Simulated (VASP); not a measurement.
MgMnSi2N4: relaxation of cell and atoms with PBE

The system is MgMnSi2N4.

```xyz
16
Lattice="5.2622 0.0000 0.0000 0.0000 6.4587 0.0000 0.0000 0.0000 4.9759" Properties=species:S:1:pos:R:3 pbc="T T T"
Mn    0.4446    4.0209    4.9093
Mn    4.8177    2.4378    2.4213
Mg    2.1866    0.7915    2.4213
Mg    3.0757    5.6672    4.9093
Si    0.3647    0.8067    0.0000
Si    4.8976    5.6520    2.4880
Si    2.2664    4.0360    2.4880
Si    2.9958    2.4227    0.0000
N     0.2555    0.6176    1.7276
N     5.0068    5.8411    4.2156
N     2.3756    3.8469    4.2156
N     2.8866    2.6118    1.7276
N     0.5714    4.2322    2.0411
N     4.6908    2.2265    4.5291
N     2.0597    1.0028    4.5291
N     3.2025    5.4558    2.0411
```

The cell was built by a generator and needn't be a form met in nature.

| Quantity | Value |
| --- | --- |
| Program | VASP 6.6.1 |
| Task | relaxation of cell and atoms |
| Functional | PBE |
| Potentials or basis | VASP PAW PBE potentials, release 64 (Mn_pv, Mg, Si, N) |
| Cutoff | 600 eV |
| k mesh | 6 × 4 × 6 |
| Occupations | gaussian, width 0.03 eV |
| Spin | collinear spin, ferromagnetic start |
| Starting moments | [4.0, 4.0, 0.0, 0.0, 0.0, 0.0, 0.0, 0.0, 0.0, 0.0, 0.0, 0.0, 0.0, 0.0, 0.0, 0.0] μB |
| Further INCAR settings | ALGO = Normal; EDIFF = 1e-06; AMIX = 0.2; BMIX = 0.0001; IBRION = 2; EDIFFG = -0.01; NSW = 90; ISIF = 3 |

* Relaxed volume: 10.94 Å³/atom
* Relaxed cell: a = 5.302 Å, b = 6.492 Å, c = 5.083 Å, α = 90.00°, β = 90.00°, γ = 89.96°
* Space group after relaxing (to 0.05 Å): P2_1 (No. 4)
* Energy gained by relaxing: 10.3 meV/atom
* Ionic steps: 16
* Pressure after relaxing: 0.0 GPa
* Largest force after relaxing: 0.004 eV/Å
* Band gap on the k mesh: 1.07 eV, indirect (least direct gap 1.21 eV)
* Net moment: 10.00 μB per cell
* Site moments: Mn +4.27; Mg +0.01; Si +0.02; N +0.04, +0.05, +0.07, +0.01 μB
* Valence electrons inside the program's atomic spheres: Mn 11.47; Mg 0.40; Si 1.62; N 3.85, 3.82, 3.84

Forces on the atoms (eV/Å):
```
Mn  -0.003  0.002  0.000
Mn   0.003 -0.002  0.000
Mg   0.001  0.000  0.000
Mg  -0.001  0.000  0.000
Si   0.001  0.002 -0.001
Si  -0.001 -0.002 -0.001
Si   0.002  0.002  0.000
Si  -0.002 -0.002  0.000
N    0.000 -0.002  0.000
N    0.000  0.002  0.000
N    0.002  0.000 -0.002
N   -0.002  0.000 -0.002
N    0.000 -0.001  0.003
N    0.000  0.001  0.003
N    0.001 -0.001  0.001
N   -0.001  0.001  0.001
```

Step by step:
```csv
step,energy change (eV),largest force (eV/Å),pressure (GPa),volume (Å³)
1,0.0000,0.5151,6.49,169.12
2,-0.0443,0.5256,-5.32,179.81
3,-0.1334,0.3300,-0.35,174.87
4,-0.1554,0.1137,-0.23,175.10
5,-0.1572,0.1643,-0.18,175.19
6,-0.1608,0.1350,0.14,174.94
7,-0.1610,0.1008,0.08,174.99
8,-0.1638,0.0430,0.03,175.00
9,-0.1642,0.0374,0.00,175.00
10,-0.1646,0.0251,-0.03,175.00
11,-0.1646,0.0262,-0.04,175.00
12,-0.1647,0.0177,0.04,174.93
13,-0.1647,0.0122,0.00,174.94
14,-0.1647,0.0116,0.03,174.94
15,-0.1647,0.0105,0.03,174.94
16,-0.1647,0.0036,-0.02,174.98
```

Final structure:
```
Mn Mg Si N
1.0
     5.30229    0.00166    0.00000
     0.00204    6.49240    0.00000
     0.00000    0.00000    5.08288
Mn Mg Si N
2 2 4 8
Direct
  0.08220 0.62508 0.99216
  0.91780 0.37492 0.49216
  0.41539 0.12521 0.49180
  0.58461 0.87479 0.99180
  0.07153 0.12536 0.99901
  0.92847 0.87464 0.49901
  0.43176 0.62573 0.49933
  0.56824 0.37427 0.99933
  0.04940 0.09318 0.34219
  0.95060 0.90682 0.84219
  0.45102 0.59436 0.84297
  0.54898 0.40564 0.34297
  0.11166 0.65789 0.41037
  0.88834 0.34211 0.91037
  0.39121 0.15448 0.91018
  0.60879 0.84552 0.41018
```

Levels at points of the mesh, in eV from the valence-band top:
Spin up:
| k point | band 44 | band 45 | band 46 | band 47 | band 48 | band 49 | band 50 | band 51 | band 52 | band 53 |
| --- | --- | --- | --- | --- | --- | --- | --- | --- | --- | --- |
| (0.00, 0.00, 0.00) | -1.01 | -0.78 | -0.57 | -0.49 | -0.33 | 1.99 | 4.15 | 4.30 | 4.57 | 4.95 |
| (0.50, 0.00, 0.00) | -1.13 | -0.77 | -0.47 | -0.44 | -0.20 | 3.57 | 3.83 | 4.42 | 4.75 | 4.81 |
| (0.00, 0.50, 0.00) | -1.31 | -0.97 | -0.85 | -0.62 | -0.60 | 3.65 | 3.81 | 3.99 | 4.08 | 5.90 |
| (0.50, 0.50, 0.00) | -1.40 | -0.91 | -0.74 | -0.39 | -0.09 | 4.40 | 4.69 | 4.71 | 4.78 | 4.83 |
| (0.00, 0.00, 0.50) | -1.03 | -0.83 | -0.83 | -0.12 | -0.12 | 3.89 | 3.89 | 4.05 | 4.05 | 5.06 |
| (0.50, 0.00, 0.50) | -1.17 | -0.74 | -0.74 | -0.11 | -0.11 | 3.90 | 3.90 | 4.20 | 4.20 | 4.66 |
| (0.00, 0.50, 0.50) | -1.29 | -1.07 | -1.07 | 0.00 | 0.00 | 4.37 | 4.37 | 4.77 | 4.77 | 5.21 |
| (0.50, 0.50, 0.50) | -1.42 | -0.55 | -0.55 | -0.15 | -0.15 | 3.97 | 3.97 | 4.63 | 4.63 | 5.00 |
Spin down:
```
           k point  band 36  band 37  band 38  band 39  band 40  band 41
(0.00, 0.00, 0.00)    -2.49    -2.29    -2.14     1.08     1.64     1.72
(0.50, 0.00, 0.00)    -2.24    -2.24    -2.17     1.13     1.33     1.61
(0.00, 0.50, 0.00)    -2.55    -2.52    -2.44     1.10     1.50     1.78
(0.50, 0.50, 0.00)    -2.44    -2.28    -2.05     1.12     1.51     1.55
(0.00, 0.00, 0.50)    -2.57    -2.26    -2.26     1.73     1.73     1.77
(0.50, 0.00, 0.50)    -2.45    -2.13    -2.13     1.62     1.62     1.82
(0.00, 0.50, 0.50)    -2.66    -1.89    -1.89     1.68     1.68     1.85
(0.50, 0.50, 0.50)    -2.30    -2.17    -2.17     1.71     1.71     1.86
```

Run time: 82 min on 1 × NVIDIA H100 80GB with 1 thread of AMD EPYC 7R13 Processor (Zen 3), on a shared host, peak memory 2 GiB.

Caveat: only a ferromagnetic start was run, and an antiferromagnetic order may lie lower in energy. A hybrid or GW would open this gap; PBE tends to underestimate it.
